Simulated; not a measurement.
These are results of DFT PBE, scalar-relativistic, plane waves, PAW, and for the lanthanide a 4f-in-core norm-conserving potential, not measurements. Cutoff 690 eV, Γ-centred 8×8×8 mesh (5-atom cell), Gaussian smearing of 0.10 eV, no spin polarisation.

Formation energies are uncorrected and count from the elements' standard states at the same level.

Question: Give a relaxed trial structure of a tetragonal metal that holds Au and 1 more element, with a formation energy near −0.62 eV/atom and about 19 Å³ per atom, in a cell of 5 atoms. Its symmetry should be I4/m (No. 87).

Answer: HoAu4, space group I4/m (No. 87). Around Ho lie 12 Au at 3.01–3.03 Å and 2 Ho at 4.21 Å; around Au lie 9 Au at 3.00–3.03 Å and 3 Ho at 3.01–3.03 Å.

```cif
data_structure
_symmetry_space_group_name_H-M 'I4/m'
_symmetry_Int_Tables_number 87
_cell_length_a 6.7739
_cell_length_b 6.7739
_cell_length_c 4.2148
_cell_angle_alpha 90.000
_cell_angle_beta 90.000
_cell_angle_gamma 90.000
_cell_volume 193.40
loop_
_atom_site_label
_atom_site_type_symbol
_atom_site_symmetry_multiplicity
_atom_site_Wyckoff_symbol
_atom_site_fract_x
_atom_site_fract_y
_atom_site_fract_z
_atom_site_occupancy
Ho1 Ho 2 a 0.00000 0.00000 0.00000 1
Au1 Au 8 h 0.19925 0.40075 0.00000 1
```

| Item | Value |
| --- | --- |
| Volume per atom | 19.34 Å³ |
| Density | 16.36 g/cm³ |
| Energy over the elements | −0.62 eV/atom |
| Gap on the 8×8×8 mesh of the 5-atom cell | 0 eV (a metal) |

It was reached by relaxing an invented guess, and it needn't be the stable form of this composition. The answer needn't be unique; the calculation gave this one.

These runs have no spin–orbit coupling, which can matter for Au. Symmetry constrained the relaxation, so the result can be a saddle point.

The lanthanide is trivalent by construction, without f bands, f moments or other valences. The reference runs of the other elements, and any phases without the lanthanide, used 420 eV, which shifts energies against them by under 10 meV/atom. The lanthanide's reference is the lowest of its hcp, dhcp and fcc cells.

Of two of the runs behind this (PBE cell relaxation; inputs of 5 atoms), the shorter took 50 s of wall time and the longer 4 min, on one thread of Arm Neoverse V1. Launch command: `dft run input.yaml --threads 1 --pin off --max-ram 2816MiB --backend cpu --events-out ev --progress --plain --runs-dir out`. The hosts were shared with other jobs. The program was a development build.
